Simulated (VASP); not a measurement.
Wanted: the native input for a VASP 6.6.1 run.

| Property | Result |
| --- | --- |
| Task | relaxation of the atoms |
| Functional | PBE |
| Dispersion | D3(BJ) |
| Potentials or basis | VASP PAW PBE potentials, release 64 (C, O, H) |
| Cutoff | 400 eV |
| k mesh | 1 × 1 × 1 |
| Occupations | gaussian, width 0.01 eV |
| Spin | no spin polarisation |
| Atoms held fixed (from 0) | [0] |
| Further INCAR settings | ALGO = Normal; EDIFF = 1e-07; ISYM = 0; IBRION = 2; EDIFFG = -0.03; NSW = 120 |

The structure of C3OH6 lies in POSCAR:

```
H6C3O
1.0
   14.3281610006      0.0000000000      0.0000000000
    0.0000000000     14.8281610006      0.0000000000
    0.0000000000      0.0000000000     15.3281610006
C O H
3 1 6
Selective dynamics
Direct
    0.5336038675      0.5511857036      0.4401811725  F F F
    0.4679342171      0.4887607311      0.4876286931  T T T
    0.4833472842      0.4639846576      0.5789683510  T T T
    0.5004604487      0.4032204045      0.5110079535  T T T
    0.6041193739      0.5434946083      0.4652593304  T T T
    0.5112084434      0.6206989978      0.4489074002  T T T
    0.5339407297      0.5356153561      0.3708429339  T T T
    0.3962299408      0.4897097974      0.4641247831  T T T
    0.4244493229      0.4479549830      0.6205898540  T T T
    0.5447063718      0.4890943838      0.6124895283  T T T
```

One way to write it, as run:

INCAR

```
  ALGO = Normal
  EDIFF = 1E-7
  EDIFFG = -0.03
  ENCUT = 400
  GGA = PE
  IBRION = 2
  ISIF = 2
  ISMEAR = 0
  ISYM = 0
  IVDW = 12
  LASPH = T
  LCHARG = F
  LREAL = F
  LWAVE = F
  NELM = 80
  NSW = 120
  PREC = Accurate
  SIGMA = 0.01
```

KPOINTS

```
k-points
0
Gamma
  1 1 1
```

Potentials or basis: VASP PAW PBE potentials, release 64 (C, O, H).

Command:

```console
$ cat potpaw_PBE.64/C/POTCAR potpaw_PBE.64/O/POTCAR potpaw_PBE.64/H/POTCAR > POTCAR
$ mpirun -np 1 vasp_gam > vasp.out
```

It gave:

```
Energy gained by relaxing       : 7.9 meV/atom
Ionic steps                     : 14
Gap between the frontier levels : 5.63 eV
Dispersion energy per atom      : -0.015 eV
```

It took 18 min on 1 thread of Intel(R) Xeon(R) 6975P-C (Granite Rapids), on a shared host, peak memory 1.8 GiB.
